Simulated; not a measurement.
**Eu8PSe7: frames of a relaxation, P_Se, charge +0, atoms relaxed at the host's cell**

Computed with a plane-wave PAW code (scalar-relativistic, PAW set soft_2): PBE+U (Eu 6 eV), collinear spin, 420 eV cutoff, k-mesh 2×2×2.

Positions in Å and forces in eV/Å; free energies count from the last frame.

```
16
Lattice="6.227 -6.227 0.000 6.227 0.000 6.227 0.000 -6.227 6.227" Properties=species:S:1:pos:R:3:forces:R:3 pbc="T T T" step=1 dE=0.088eV
Eu    6.194   -6.236    9.316   -0.263    0.009    0.127
Eu    6.227   -3.113    6.227    0.013    0.041   -0.071
Eu    3.132   -6.234    6.185   -0.106    0.000    0.481
Eu    3.083   -3.122    3.133    0.142    0.395   -0.069
Eu    9.344   -9.331    9.282   -0.056   -0.353    0.210
Eu    9.314   -6.183    6.215    0.119   -0.113   -0.286
Eu    6.227   -9.340    6.227   -0.031   -0.052    0.027
Eu    6.228   -6.264    3.102    0.362    0.188   -0.002
P     3.120   -6.190    9.379   -0.057   -0.122   -0.180
Se    3.113   -3.113    6.227   -0.003    0.023   -0.062
Se    0.000   -6.227    6.227    0.005   -0.003   -0.031
Se    0.000   -3.113    3.113   -0.020   -0.043   -0.009
Se    6.227   -9.340    9.340   -0.039   -0.039   -0.009
Se    6.227   -6.227    6.227   -0.026   -0.003   -0.039
Se    3.113   -9.340    6.227   -0.003    0.065   -0.018
Se    3.113   -6.227    3.113   -0.036    0.007   -0.068
```

```
16
Lattice="6.227 -6.227 0.000 6.227 0.000 6.227 0.000 -6.227 6.227" Properties=species:S:1:pos:R:3:forces:R:3 pbc="T T T" step=3 dE=0.003eV
Eu    6.174   -6.228    9.331   -0.035    0.004    0.026
Eu    6.224   -3.112    6.222    0.002    0.007   -0.012
Eu    3.114   -6.227    6.258   -0.021    0.002    0.079
Eu    3.104   -3.070    3.113    0.029    0.062   -0.015
Eu    9.338   -9.379    9.323   -0.010   -0.056    0.046
Eu    9.332   -6.216    6.177    0.024   -0.026   -0.043
Eu    6.224   -9.339    6.222   -0.005   -0.009    0.005
Eu    6.268   -6.233    3.106    0.054    0.038    0.002
P     3.111   -6.220    9.340   -0.010   -0.021   -0.031
Se    3.111   -3.111    6.223   -0.001    0.004   -0.013
Se   -0.003   -6.225    6.222    0.001   -0.001   -0.007
Se   -0.003   -3.112    3.109   -0.004   -0.009   -0.003
Se    6.224   -9.339    9.336   -0.009   -0.009   -0.003
Se    6.224   -6.225    6.223   -0.006   -0.001   -0.009
Se    3.111   -9.339    6.222   -0.001    0.014   -0.006
Se    3.111   -6.225    3.111   -0.008    0.001   -0.017
```

```
16
Lattice="6.227 -6.227 0.000 6.227 0.000 6.227 0.000 -6.227 6.227" Properties=species:S:1:pos:R:3:forces:R:3 pbc="T T T" step=4 dE=0.000eV
Eu    6.172   -6.225    9.334    0.001    0.000    0.000
Eu    6.223   -3.112    6.221    0.000    0.000    0.001
Eu    3.110   -6.225    6.272    0.000    0.000    0.001
Eu    3.110   -3.061    3.108    0.001    0.000   -0.001
Eu    9.336   -9.389    9.334    0.000   -0.001    0.002
Eu    9.336   -6.224    6.170    0.001   -0.002    0.000
Eu    6.223   -9.338    6.221    0.000    0.000    0.000
Eu    6.274   -6.225    3.108    0.000    0.000    0.001
P     3.110   -6.225    9.334    0.000    0.001    0.001
Se    3.110   -3.112    6.221    0.000    0.000   -0.001
Se   -0.004   -6.225    6.221    0.000    0.000    0.000
Se   -0.004   -3.112    3.108    0.000    0.000    0.000
Se    6.223   -9.338    9.335    0.000    0.000    0.000
Se    6.223   -6.225    6.221   -0.001    0.000   -0.001
Se    3.110   -9.338    6.221    0.000    0.001    0.000
Se    3.110   -6.225    3.108   -0.001    0.000   -0.001
```

Caveats: a carrier lies in a band of the host or at its edge, so the energy may hold band filling; bands were filled unevenly over the k points at some point of the run; open f or d shells may hold a state above the lowest.

Run times: 4 timed runs behind this (inputs of 2 to 16 atoms) took 2.9 to 95 s of wall time each, on 8 threads of Intel Xeon Platinum 8259CL (Skylake/Cascade Lake). Among them: PBE+U cell relaxation (2 atoms), 5.8 s; PBE+U single point (16 atoms), 12 s; PBE+U relaxation (16 atoms), 95 s. Launch command: `dft run input.yaml --threads 8 --pin off --max-ram 14336MiB --backend cpu --events-out ev --progress --plain --runs-dir out`. This isn't a like-for-like benchmark. The machines were shared, so the times are rough. The program was a development build.
